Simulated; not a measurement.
**What a trial cell of GaO₂ relaxes into**

Level of theory: DFT PBE, scalar-relativistic, plane waves, PAW. Cutoff 420 eV, Γ-centred k mesh, Gaussian smearing, collinear spin, first started from parallel moments.

The start puts GaO₂ on the sites of a reported Th2Ag cell (I4/mcm, No. 140), with Ga in place of Ag, O in place of Th, at a guessed volume.

```
Ga O
1.0
    -2.80939    2.80939    2.16283
     2.80939   -2.80939    2.16283
     2.80939    2.80939   -2.16283
Ga O
2 4
Direct
  0.75000 0.75000 0.00000
  0.25000 0.25000 0.00000
  0.15850 0.65850 0.81700
  0.65850 0.84150 0.50000
  0.84150 0.34150 0.18300
  0.34150 0.15850 0.50000
```

Steps on the 6×6×6 mesh (6 atoms). 9 of 11 steps are shown, and the free energy counts from the last. Trial steps that were taken back and renewals of the plane-wave basis can be among the rows.

```csv
step,ΔF (meV/atom),V (Å³/atom),P (GPa),largest force component (eV/Å)
1,1007.9,11.38,-5.14,0.620
2,687.4,11.03,-9.93,0.422
3,381.0,10.30,-8.38,0.241
4,141.2,9.60,-3.46,0.130
5,38.2,9.04,4.21,0.051
6,35.2,9.18,0.85,0.048
8,5.8,9.23,3.08,0.024
9,1.3,9.34,1.38,0.003
11,0.0,9.42,0.20,0.008
```

A final relaxation ran on a 12×12×12 mesh. The relaxed crystal, I4/mcm (No. 140):

```cif
data_structure
_symmetry_space_group_name_H-M 'I4/mcm'
_symmetry_Int_Tables_number 140
_cell_length_a 4.6338
_cell_length_b 4.6338
_cell_length_c 5.2792
_cell_angle_alpha 90.000
_cell_angle_beta 90.000
_cell_angle_gamma 90.000
_cell_volume 113.36
loop_
_atom_site_label
_atom_site_type_symbol
_atom_site_symmetry_multiplicity
_atom_site_Wyckoff_symbol
_atom_site_fract_x
_atom_site_fract_y
_atom_site_fract_z
_atom_site_occupancy
Ga1 Ga 4 a 0.00000 0.00000 0.75000 1
O1 O 8 h 0.67612 0.17612 0.00000 1
```

```yaml
Volume_per_atom: 9.45 Å³
Density: 5.96 g/cm³
Energy_over_the_elements: -0.56 eV/atom
Gap_on_the_12×12×12_mesh: 0 eV (a metal)
Net_moment_per_atom: 0.33 μB
Largest_site_moment: 0.49 μB
```

Energies over the elements count from the elements' standard structures at the same level (O₂ as a molecule), with no empirical corrections.

The final run used a 12×12×12 mesh on its 6-atom cell and 0.10 eV smearing. For metals, differences of a few meV/atom aren't resolved.

A structure relaxed within its symmetry needn't be a true minimum.

Cost: 3 runs of about 4.9 core-minutes in all, on Arm Neoverse V1 (shared hosts).